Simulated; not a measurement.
Theory: DFT PBE, scalar-relativistic, plane waves, PAW. All cells share a 420 eV cutoff and Γ-centred k meshes spaced about 0.3 Å⁻¹ or finer (0.25 for metals, 2π included). No spin polarisation.

Relaxed forms of Cd4SeS3:

Cell 1.

Space group I4/mmm (No. 139). a = 5.565 Å, b = 5.565 Å, c = 11.095 Å, α = 90.00°, β = 90.00°, γ = 90.00°
```tsv
atom	site	symmetry	x	y	z
Cd	4c	mmm.	0.0000	0.5000	0.0000
Cd	4e	4mm	0.5000	0.5000	0.2567
Se	2b	4/mmm	0.5000	0.5000	0.0000
S	4d	-4m2	0.5000	0.0000	0.2500
S	2a	4/mmm	0.0000	0.0000	0.0000
```

Cell 2.

Space group P6_3mc (No. 186). a = 8.483 Å, b = 8.483 Å, c = 6.911 Å, α = 90.00°, β = 90.00°, γ = 120.00°
| atom | site | symmetry | x | y | z |
| --- | --- | --- | --- | --- | --- |
| Cd | 6c | .m. | 0.1625 | 0.8375 | 0.3712 |
| Cd | 2b | 3m. | 0.3333 | 0.6667 | 0.8886 |
| Se | 2b | 3m. | 0.3333 | 0.6667 | 0.5007 |
| S | 6c | .m. | 0.1657 | 0.8343 | 0.9990 |

Task: Order them by Kohn–Sham gap, widest first, and say which is lowest in energy.

Result: Gaps on the mesh: 0.95 eV for cell 2, none for cell 1. Lowest in energy is cell 2; cell 1 lies 144 meV/atom higher. The lowest form also has the widest gap. Counting S or Se atoms around Cd (for each partner element, those within 1.25 times its shortest distance or 1.15 times the sum of covalent radii, where it is the nearest in units of that sum or under 1.3): cell 1 (I4/mmm, 21.5 Å³/atom) has Cd 6; cell 2 (P6_3mc, 26.9 Å³/atom) has Cd 4.

Gaps are read on each cell's k mesh and can be smaller between its points; Kohn–Sham gaps at this level usually fall short of measured ones, and a small gap can close altogether. The zero gap of I4/mmm may come from the functional, which often closes small gaps. With atoms moved at random, cell 2 came back. Cell 1 had no clear such test and can be a saddle point. Some structure types and database cells were kept out of the candidates from the start, so a known form may be missing.

The four-coordinate, wurtzite-type cell 2 is favoured over the denser, six-coordinate, rocksalt-like cell 1, by 144 meV/atom. This matches the ambient preference of CdS and CdSe, whose polar-covalent bonding gains more from sp³-like tetrahedral overlap than from the larger electrostatic energy of six-fold coordination. The smaller volume of cell 1 suggests that compression would favour it, as in the binary compounds.

The missing gap in cell 1 is at odds with the semiconducting, indirect-gap character of rocksalt CdS and CdSe, and is no good evidence for a metal. In ideal rocksalt, inversion symmetry forbids anion p–Cd d mixing at the zone centre but allows it elsewhere, which lifts the valence-band maximum away from Γ. PBE places the Cd 4d states too high and so probably exaggerates this repulsion, adding to its general underestimate of the gap.

The ordering of the two cells doesn't show that ordered Cd4SeS3 is stable against separation into CdS and CdSe or against a disordered solid solution.

Run times: of two of the runs behind this (PBE cell relaxation; inputs of 8 to 16 atoms), the shorter needed 85 s of wall time and the longer 4.1 min, on one thread of Intel Xeon 6975P-C (Granite Rapids). Launch command: `dft run input.yaml --threads 1 --pin off --max-ram 2560MiB --backend cpu --events-out ev --progress --plain --runs-dir out`. The hosts were shared with other jobs. The program was a development build.
